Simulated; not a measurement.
BePd: reading a single point

```yaml
crystal:
  lattice:
    - [3.85196, 0.00000, 0.00000]
    - [0.00000, 3.85196, 0.00000]
    - [0.00000, 0.00000, 3.14358]
  atoms:
    - { symbol: Be, position: [0.00000, 0.50000, 0.50000] }
    - { symbol: Be, position: [0.50000, 0.00000, 0.50000] }
    - { symbol: Pd, position: [0.00000, 0.00000, 0.00000] }
    - { symbol: Pd, position: [0.50000, 0.50000, 0.00000] }
```

The numbers come from plane-wave PAW DFT: PBE, no spin polarisation, 420 eV, 9×9×11 Γ-centred k points, fermi-dirac occupations (width 0.017 eV). Nothing was relaxed.

- Formation energy: -0.55 eV an atom against the elements' usual phases (free molecules for gases, crystals otherwise, with no correction for O₂ or N₂), so it is bound against them; other compounds may still compete. Relaxing would lower it.
- Stress: The pressure is -2.8 GPa (compression positive), so with the atoms held at these fractions the cell would first shrink. The principal stresses -9.8, 0.8, 0.8 GPa differ, so its shape would change too.
- Charges: Bader charges in e: Be +1.37, Pd -1.37. In the mean Be gives up most and Pd takes most.
- Electronic structure: It is a metal, with about 0.75 states/eV a cell as the mean within 0.25 eV of the Fermi level.

Origin: a known structure type with other elements, at an estimated volume, so it need not be a known compound.

Time and hardware: the run behind this (4 atoms in its input) took 34 s on one thread (processor not recorded). The program was a development build.
